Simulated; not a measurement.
The cell below belongs to a search over invented structures; it isn't taken from experiment.

Input and command of a plane-wave DFT calculation:

```yaml
crystal:
  lattice:
    - [-1.999082995, 1.999082995, 6.7594151085]
    - [1.999082995, -1.999082995, 6.7594151085]
    - [1.999082995, 1.999082995, -6.7594151085]
  atoms:
    - { symbol: Ba, position: [0.6454398036, 0.6454398036, 0.0] }
    - { symbol: Ba, position: [0.3545601964, 0.3545601964, 0.0] }
    - { symbol: Ru, position: [0.0, 0.0, 0.0] }
    - { symbol: O, position: [0.5, 0.0, 0.5] }
    - { symbol: O, position: [0.0, 0.5, 0.5] }
    - { symbol: O, position: [0.1541270782, 0.1541270782, 0.0] }
    - { symbol: O, position: [0.8458729218, 0.8458729218, 0.0] }
basis:
  ecutwfc: 420
kpoints:
  mp_grid: { grid: [12, 12, 12] }
hamiltonian:
  xc: pbe
scf:
  occupations: { method: gaussian, width: 0.1 }
output:
  forces: true
  stress: true
  eigenvalues: true
relax:
  adjacent_minimum: "off"
  f_tol: 0.01
  max_steps: 40
  cell: { stress_tol: 0.05 }
```

```bash
dft run input.yaml --threads 1 --pin off --max-ram 2560MiB --backend cpu --events-out ev --progress --plain --runs-dir out
```

Processor: Intel(R) Xeon(R) 6975P-C (Granite Rapids), 1 thread, on a host shared with other jobs.

Problem. Estimate time, memory and problem size.

Solution. About 110 s, peak memory 0.78 GiB. It solves 37 bands at 163 k points (after reduction by symmetry) with about 2115 plane waves (on the last cell), in 41 SCF iterations over 6 ionic steps.
